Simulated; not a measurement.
Theory: DFT PBE, scalar-relativistic, plane waves, PAW. All cells share a 420 eV cutoff and Γ-centred k meshes spaced at most about 0.3 Å⁻¹ (about 0.25 or finer for metals, 2π included). No spin polarisation in the final relaxations.

These are static total energies at zero pressure. All come from trial cells, and lower structures may exist.

Question: Which of these relaxed structures of AsHF is the lowest in energy?
1.

```cif
data_structure
_symmetry_space_group_name_H-M 'P3m1'
_symmetry_Int_Tables_number 156
_cell_length_a 3.2210
_cell_length_b 3.2210
_cell_length_c 4.0753
_cell_angle_alpha 90.000
_cell_angle_beta 90.000
_cell_angle_gamma 120.000
_cell_volume 36.62
loop_
_atom_site_label
_atom_site_type_symbol
_atom_site_symmetry_multiplicity
_atom_site_Wyckoff_symbol
_atom_site_fract_x
_atom_site_fract_y
_atom_site_fract_z
_atom_site_occupancy
H1 H 1 b 0.33333 0.66667 0.86857 1
As1 As 1 a 0.00000 0.00000 0.75143 1
F1 F 1 c 0.66667 0.33333 0.38000 1
```

2.

```cif
data_structure
_symmetry_space_group_name_H-M 'P4/mmm'
_symmetry_Int_Tables_number 123
_cell_length_a 5.8457
_cell_length_b 5.8457
_cell_length_c 2.3060
_cell_angle_alpha 90.000
_cell_angle_beta 90.000
_cell_angle_gamma 90.000
_cell_volume 78.80
loop_
_atom_site_label
_atom_site_type_symbol
_atom_site_symmetry_multiplicity
_atom_site_Wyckoff_symbol
_atom_site_fract_x
_atom_site_fract_y
_atom_site_fract_z
_atom_site_occupancy
H1 H 1 a 0.00000 0.00000 0.00000 1
As1 As 1 d 0.50000 0.50000 0.50000 1
F1 F 1 b 0.00000 0.00000 0.50000 1
```

3.

```cif
data_structure
_symmetry_space_group_name_H-M 'P4/nmm:1'
_symmetry_Int_Tables_number 129
_cell_length_a 4.1992
_cell_length_b 4.1992
_cell_length_c 4.7891
_cell_angle_alpha 90.000
_cell_angle_beta 90.000
_cell_angle_gamma 90.000
_cell_volume 84.45
loop_
_atom_site_label
_atom_site_type_symbol
_atom_site_symmetry_multiplicity
_atom_site_Wyckoff_symbol
_atom_site_fract_x
_atom_site_fract_y
_atom_site_fract_z
_atom_site_occupancy
H1 H 2 b 0.00000 0.00000 0.50000 1
As1 As 2 c 0.50000 0.00000 0.46630 1
F1 F 2 c 0.50000 0.00000 0.84370 1
```

4.

```cif
data_structure
_symmetry_space_group_name_H-M 'P4/mmm'
_symmetry_Int_Tables_number 123
_cell_length_a 3.0185
_cell_length_b 3.0185
_cell_length_c 4.1564
_cell_angle_alpha 90.000
_cell_angle_beta 90.000
_cell_angle_gamma 90.000
_cell_volume 37.87
loop_
_atom_site_label
_atom_site_type_symbol
_atom_site_symmetry_multiplicity
_atom_site_Wyckoff_symbol
_atom_site_fract_x
_atom_site_fract_y
_atom_site_fract_z
_atom_site_occupancy
H1 H 1 d 0.50000 0.50000 0.50000 1
As1 As 1 b 0.00000 0.00000 0.50000 1
F1 F 1 a 0.00000 0.00000 0.00000 1
```

Answer: 2. It has space group P4/mmm (No. 123); the next, 3, with space group P4/nmm (No. 129), lies 166 meV/atom higher. The shortest distance is 1.15 Å (H–F) in the lowest and 1.81 Å (As–F) in the next. The lowest holds As–As chains (shortest 2.31 Å); in the next the shortest As–As distance is 2.99 Å.

Weakly bound directions are ill-defined at this level, which has no dispersion term (P4/mmm at 26.3 Å³/atom, P4/nmm, P3m1), and this can change margins and order among such cells. In P4/mmm at 26.3 Å³/atom, P4/mmm at 12.6 Å³/atom, P3m1 an odd number of electrons in the primitive cell allows no gap without spin; a larger cell or a magnetic state could open one. With hydrogen, zero-point motion can shift such differences by 10 meV/atom or more. A magnetic state wasn't ruled out in cells without spin, among them P4/mmm at 26.3 Å³/atom, P4/mmm at 12.6 Å³/atom, P3m1. Cells relaxed within their symmetry can be saddle points. Some types were kept out of the candidates beforehand, so the set may lack a known form.

Time and hardware: 4 of the runs behind this (PBE cell relaxation; inputs of 3 to 6 atoms) needed 12 s to 2.5 min of wall time each, on one thread of Intel Xeon 6975P-C (Granite Rapids). Launch command: `dft run input.yaml --threads 1 --pin off --max-ram 2560MiB --backend cpu --events-out ev --progress --plain --runs-dir out`. The hosts were shared with other jobs. The program was a development build.
